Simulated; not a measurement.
## AcN (CsCl-type structure)

The computed numbers are results of r²SCAN, scalar-relativistic (no spin polarisation) in a plane-wave PAW code at 600 eV, Γ-centred 10×10×10 mesh, 0.05 eV Gaussian smearing. The datasets are the program's generated set soft_2.

```
CELL_PARAMETERS angstrom
3.29484 0.00000 0.00000
0.00000 3.29484 0.00000
0.00000 0.00000 3.29484
ATOMIC_POSITIONS crystal
Ac 0.00000 0.00000 0.00000
N 0.50000 0.50000 0.50000
```

The cell came from substitution into a structure type; whether the compound takes it is for experiment to say.

The cell is relaxed to zero pressure at this level.

The cell has space group Pm-3m (read at 0.01 Å). In it the stress is 0.05, 0.05, 0.05, 0.00, 0.00, 0.00 GPa and the largest force component 0.000 eV/Å. Each change below starts from this cell, without further relaxation. Stress is in GPa, positive in compression, in the order xx, yy, zz, yz, xz, xy; energies are counted from the cell above and are free energies with the smearing's entropy, which match forces and stress in a metal.

What happens when atom 2 (N) is moved by 0.12 Å along y?

The energy changes by -21.3 meV per cell, and the force on it along the shift is 0.263 eV/Å (−F/u = -2.19 eV/Å²). Stress: 0.37, 0.20, 0.37, 0.00, 0.00, 0.00.
```tsv
atom	Fx (eV/Å)	Fy	Fz
Ac1	0.000	-0.263	0.000
N2	0.000	0.263	0.000
```

What stress follows from an engineering strain of 3 % in xy, atoms carried along?

0.16, 0.16, 0.22, 0.00, 0.00, 0.92 GPa; the energy changes by -3.2 meV per cell.
The stress changes with the wrong sign for a stable crystal (a clamped-atom constant of about -31 GPa), so the cell is unstable against this strain on this mesh; in a metal a finer mesh can change the sign.

All atoms and the cell are disturbed at random:
```xyz
2
Lattice="3.2820 0.0223 0.0187 0.0223 3.3005 0.0203 0.0187 0.0203 3.2763" Properties=species:S:1:pos:R:3 pbc="T T T"
Ac    0.0071   -0.0175   -0.0635
N     1.6544    1.6890    1.7212
```
Give the energy change, the stress and the forces.

-24.2 meV per cell; stress 1.99, -0.29, 2.47, 0.37, 0.28, 0.32 GPa. The gap on the mesh goes from zero (metallic) to 0.01 eV (close to the smearing width).
```tsv
atom	Fx (eV/Å)	Fy	Fz
Ac1	0.046	-0.097	-0.251
N2	-0.046	0.097	0.251
```

For elements this heavy, spin–orbit coupling would shift levels and gaps; it isn't included here. A displaced or strained copy of the relaxed cell lay 12.2 meV/atom lower, so the structure isn't a true minimum at this level.

Cost: 4 timed runs behind this (r2SCAN single point; inputs of 2 atoms) took 26 s to 1.9 min of wall time each, on 2 threads of Arm Neoverse N1. Launch command: `dft run input.yaml --threads 2 --pin off --max-ram 3072MiB --backend cpu --events-out ev --progress --plain --runs-dir out`. The hosts were shared, and the program was a development build.
